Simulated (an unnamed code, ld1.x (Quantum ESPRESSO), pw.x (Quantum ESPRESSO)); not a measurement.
# Li: does the RRKJ potential hold in the solid?

ld1.x (Quantum ESPRESSO) 7.5 input, shortened:

```
&input
   title='Li', zed=3., rel=1, dft='PBE', iswitch=3,
   config='[He] 2s0.75 2p0.25 3d-2'
 /
 &inputp
   pseudotype=2, tm=.false., lloc=0,
   nlcc=.true., new_core_ps=.true.
 /
3
2P  2  1   0.25   0.00  4.20  4.20  0.0
3D  3  2  -2.00  -0.10  3.80  3.80  0.0
2S  1  0   0.75   0.00  3.00  3.00  0.0
 &test
   configts(1)='2s0.75 2p0.25'
 /
```

Atomic tests: cutoffs needed: 6 Ry and 6 Ry (the cutoffs (Ry, on a coarse ladder) from which the occupation-weighted sum of valence levels, in a spherical-Bessel basis at the reference potential, stays within 10 and 1 mRy of its value at 400 Ry); ghost test: no extra level below or beside the all-electron valence levels (p, d, s, f tested) (spherical-Bessel basis up to 400 Ry, 20 bohr box); largest excitation error: -6.2 meV (all-electron minus pseudo) for 2s0 2p1, out of 3 test configurations.

Crystal test: bcc Li in pw.x 7.5, no spin, 13³ k-points, Fermi–Dirac smearing 0.01 Ry, cutoffs 50/200 Ry. The reference is all-electron LAPW (unnamed code) with the same functional, mesh and smearing; V0 and B0 come from Birch–Murnaghan fits to the pressures at five volumes. Errors are pseudo minus all-electron; Δ is the rms difference of the E(V) curves that follow from these fits, minima aligned, over ±6 % about the mean V0. Mesh and smearing are coarse, so the numbers serve the comparison and aren't converged zero-temperature values; the lattice is a test structure that the element need not adopt.

```
V (Å³/atom)  P all-electron (GPa)  P pseudo (GPa)
     19.352                  0.71           -0.16
     19.862                  0.30           -0.48
     20.371                 -0.05           -0.76
     20.880                 -0.38           -1.02
     21.390                 -0.67           -1.25
```

All-electron: a0 = 3.436 Å (V0 = 20.29 Å³/atom), B0 = 13.8 GPa.

Pseudopotential: mean pressure error (GPa): -0.71. The pressure does not cross zero within the volumes sampled, so no fit is given. The largest radius (4.20 bohr) exceeds half the bond length (2.82 bohr), so the spheres overlap, which is one possible source of error among others. This is a poor potential for the solid.

Question: At the middle volume, how do free energy and pressure move when the wave cutoff is lowered (ecutrho kept at four times it)?

Answer:

```tsv
cutoff (Ry)	shift of F (meV/atom)	shift of P (GPa)
22	+0.4	-0.00
30	+0.1	+0.01
40	+0.1	+0.00
```

Input at the middle volume:

```
&control
  calculation='scf', prefix='x', pseudo_dir='./', outdir='./tmp', tstress=.true., disk_io='none'
/
&system
  ibrav=0, nat=1, ntyp=1, ecutwfc=50, ecutrho=200, nbnd=7,
  occupations='smearing', smearing='fd', degauss=0.01
/
&electrons
  conv_thr=1e-09, mixing_beta=0.4, electron_maxstep=70
/
ATOMIC_SPECIES
Li 1.0 Li.UPF
CELL_PARAMETERS angstrom
  -1.72048458 1.72048458 1.72048458
  1.72048458 -1.72048458 1.72048458
  1.72048458 1.72048458 -1.72048458
ATOMIC_POSITIONS crystal
Li 0.0000 0.0000 0.0000
K_POINTS automatic
13 13 13 0 0 0
```

```bash
pw.x < Li.scf.in > Li.scf.out
```

Lines of the output:

```
Message from routine setup:
     using ibrav=0 with symmetry is DISCOURAGED, use correct ibrav instead
     lattice parameter (alat)  =       5.6313  a.u.
     unit-cell volume          =     137.4703 (a.u.)^3
     number of electrons       =         1.00
     number of Kohn-Sham states=            7
     kinetic-energy cutoff     =      50.0000  Ry
     charge density cutoff     =     200.0000  Ry
     scf convergence threshold =      1.0E-09
     Exchange-correlation= PBE
     number of k points=    84  Fermi-Dirac smearing, width (Ry)=  0.0100
     iteration #  1     ecut=    50.00 Ry     beta= 0.40
     total energy              =      -0.98089501 Ry
     estimated scf accuracy    <       0.00050685 Ry
     iteration #  2     ecut=    50.00 Ry     beta= 0.40
     total energy              =      -0.98085390 Ry
     estimated scf accuracy    <       0.00018058 Ry
     iteration #  3     ecut=    50.00 Ry     beta= 0.40
     total energy              =      -0.98085433 Ry
     estimated scf accuracy    <          1.7E-09 Ry
     iteration #  4     ecut=    50.00 Ry     beta= 0.40
     the Fermi energy is     0.4654 ev
!    total energy              =      -0.98085434 Ry
     estimated scf accuracy    <          1.2E-10 Ry
     smearing contrib. (-TS)   =      -0.00215107 Ry
     The total energy is F=E-TS. E is the sum of the following terms:
     one-electron contribution =       0.41462302 Ry
     hartree contribution      =       0.00141421 Ry
     xc contribution           =      -0.83507277 Ry
     ewald contribution        =      -0.55966774 Ry
     convergence has been achieved in   4 iterations
          total   stress  (Ry/bohr**3)                   (kbar)     P=       -7.60
     Message from routine punch:
     Nothing written, as per user request (disk_io='none')
```

The run at the middle volume (84 k-points, 4 iterations) took about 3.1 s on one core of a shared host (Neoverse-V1, 32 threads, 247 GiB, load 26).
